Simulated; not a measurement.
**TiSb: all-electron results**

```
Ti Sb
1.0
     0.00000    3.13150    3.13150
     3.13150    0.00000    3.13150
     3.13150    3.13150    0.00000
Ti Sb
1 1
Direct
  0.00000 0.00000 0.00000
  0.25000 0.25000 0.25000
```

Atom numbers follow the list: Ti1, Sb2.

The cell was built from the zincblende type and relaxed in the same program, and has space group F-43m; it needn't be a known or the stable phase.

Spin polarisation is left out, and whether a magnetic state lies lower isn't shown here.

Spin–orbit coupling is left out, though it moves levels of the heavy atoms by tenths of an eV or more.

Methods: DFT, PBE, all-electron LAPW, scalar-relativistic; DFT, PBE, PAW with the program's default frozen-core files, scalar-relativistic.

For LAPW: a Γ-centred 9×9×9 k mesh, Fermi–Dirac smearing of 0.05 eV, basis error target 0.5 meV/atom, no spin polarisation. PAW takes a cutoff of 420 eV at this cell. The runs share mesh, smearing and spin set-up. Values come from LAPW unless marked.

| Item | Value |
| --- | --- |
| Pressure at this cell | -0.2 kbar |
| Volume per atom | 30.71 Å³ |

Question: Give the computed value. Density of states at the Fermi level (0.2 eV bin).

Answer: 3.08 states/eV per cell.

Question: Give the computed value. Band gap.

Answer: none: with an odd electron count and no spin polarisation the bands can't all be full, a metal in this set-up (spin order or a larger cell could open a gap).

Question: Bader charges (from the PAW run): what does the calculation give?

Answer: Ti1 +1.22, Sb2 -1.22 e.

Question: Predict this quantity. Löwdin charges (with 0.11 e of the cell spilling out of the atomic basis, so their sizes and signs hang on that basis).

Answer: Ti1 0.67, Sb2 -0.57 e.

Cost: of two timed runs behind this (inputs of 2 atoms), the shorter needed 28 s of wall time and the longer 36 s, on one thread (processor not recorded). Launch command: `dft run input.yaml --threads 1 --pin off --max-ram 2048MiB --backend cpu --events-out ev --progress --plain --runs-dir out`. The program was a development build.
